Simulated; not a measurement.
# Li2S with potassium replacing Li — gradients around a point defect

Defect: potassium replacing Li, neutral cell, 24 atoms; a supercell of Li2S (antifluorite type, Fm-3m) built from a structure deposited in the COD, with the ions relaxed around the defect (PBE).

Space group F-43m (No. 216); a = 11.3780 Å.

```
site  Wyckoff  site symmetry       x       y       z
   K       4a           -43m  0.5000  0.0000  0.5000
 Li2      24g           2.mm  0.7500  0.0030  0.7500
 Li8       4b           -43m  0.0000  0.5000  0.0000
 Li9       4d           -43m  0.7500  0.7500  0.7500
Li10      24f           2.mm  0.0000  0.7434  0.0000
Li16       4c           -43m  0.2500  0.2500  0.2500
 S17      16e            .3m  0.3643  0.1357  0.3643
 S20      16e            .3m  0.8747  0.8747  0.6253
```

One atom of each set is listed; the run and its k-mesh use a cell of 24 atoms with edges of 8.05, 8.05, 8.05 Å.

Method: Kohn–Sham DFT, r2SCAN, plane waves and PAW, scalar-relativistic, 500 eV cutoff, Γ-centred 3×3×3 k-points, Fermi–Dirac smearing 0.01 eV.

Conventions: |V_zz| ≥ |V_yy| ≥ |V_xx|, η = (V_xx − V_yy)/V_zz, C_Q = eQV_zz/h.

Moments used: Q(39K) = 60.30 mb; Q(33S) = -69.40 mb; Q(7Li) = -40.10 mb.

Task: List the sites by distance from the defect with their parameters.

Result: The run is not spin-polarised.

```
site  atoms alike  distance (Å)  to the next image (Å)  V_zz (10²¹ V/m²)     η  C_Q (MHz)
   K            1          0.00                   8.05              0.00     –          0
 S17            4          2.67                   6.06             -5.41  0.00       9.08
Li10            6          2.92                   6.33             0.066  0.54     -0.064
 Li2            6          4.02                   4.02             0.042  0.68     -0.041
 S20            4          4.72                   4.72              0.31  0.00     -0.513
 Li9            1          4.93                   4.93              0.00     –          0
Li16            1          4.93                   4.93              0.00     –          0
 Li8            1          5.69                   5.69              0.00     –          0
```

In the pure host every site is cubic and has no gradient, so all of these come from the defect and its images; values under about 0.05 can also be noise of the relaxation.

The impurity has 4 S at 2.67 Å.

The defect repeats with the cell of 24 atoms, so it feels its images. Li2, S20, Li9, Li16 and Li8 lie about as near to a second image as to the first, so V_zz and η there (zeros too) aren't those beside a lone defect. The relaxation keeps the site symmetry -43m of the start, so the impurity can't leave its site; a start off the site could end lower. With these PAW files V_zz is typically within 2 to 3 % of all-electron values, but misses above 10 % occur on Li.

The run took 34 s of wall time (34 s of CPU time) and 1.4 GiB at its peak, on 1 thread of Arm Neoverse V2 (aarch64; 8 cores open to the job, memory cap 2.5 GiB, no GPU), a shared host with a load of 0.5 a core.
